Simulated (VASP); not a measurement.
Input of a VASP 6.6.1 run:

INCAR

```
PREC = Accurate ; ENCUT = 520
EDIFF = 1E-7 ; ISMEAR = 0
SIGMA = 0.03 ; LREAL = F
LASPH = T ; NELM = 100
ALGO = Normal ; ISIF = 2
LWAVE = F ; LCHARG = T
LDIPOL = T ; IDIPOL = 3
DIPOL = 0.5 0.5 0.510 ; GGA = PE
LVHAR = T ; LVACPOTAV = T
KPAR = 4
```

File KPOINTS:

```
regular mesh
0
Gamma
  7 7 1
```

File POSCAR:

```
SrTiO3                                  
1.0
    3.9000000000      0.0000000000      0.0000000000
    0.0000000000      3.9000000000      0.0000000000
    0.0000000000      0.0000000000     19.8500000000
  Sr              O               Ti            
     2     6     2
Direct
     0.0000000000000000    1.0000000000000000    0.3599532034450044
     0.0000000000000000    0.0000000000000000    0.5587716618927934
     0.5000000000000000    0.5000000000000000    0.3484128541113720
     1.0000000000000000    0.5000000000000000    0.4479186164764682
     0.5000000000000000    0.0000000000000000    0.4479186164764682
     0.5000000000000000    0.5000000000000000    0.5497185300077970
     0.0000000000000000    0.5000000000000000    0.6487940818085617
     0.5000000000000000    1.0000000000000000    0.6487940818085617
     0.5000000000000000    0.5000000000000000    0.4447510105131059
     0.5000000000000000    0.5000000000000000    0.6432041134598881
```

Potentials or basis: VASP PAW PBE potentials, release 64 (Sr_sv, O, Ti_sv).

The run is started by

```sh
$ cat potpaw_PBE.64/Sr_sv/POTCAR potpaw_PBE.64/O/POTCAR potpaw_PBE.64/Ti_sv/POTCAR > POTCAR
$ mpirun -np 4 vasp_std > vasp.out
```

Task: Estimate the ionisation potential of the upper face.

Result: 5.49 eV.

Task: Predict the band gap on the k mesh.

Result: 0.90 eV, indirect (least direct gap 1.54 eV).

Task: Predict the largest force.

Result: 0.007 eV/Å.

Forces in eV/Å, atoms in the order of the input:
```
Sr   0.000  0.000  0.007
Sr   0.000  0.000  0.006
O    0.000  0.000 -0.001
O    0.000  0.000 -0.006
O    0.000  0.000 -0.006
O    0.000  0.000  0.001
O    0.000  0.000 -0.003
O    0.000  0.000 -0.003
Ti   0.000  0.000 -0.001
Ti   0.000  0.000  0.006
```

Expect the measured gap to be larger: semilocal functionals such as PBE lack the derivative discontinuity.

The VASP run behind this took 2.3 min on 4 MPI ranks of Intel Xeon Platinum 8259CL (Skylake/Cascade Lake). The host was shared with other jobs, which can slow a run.
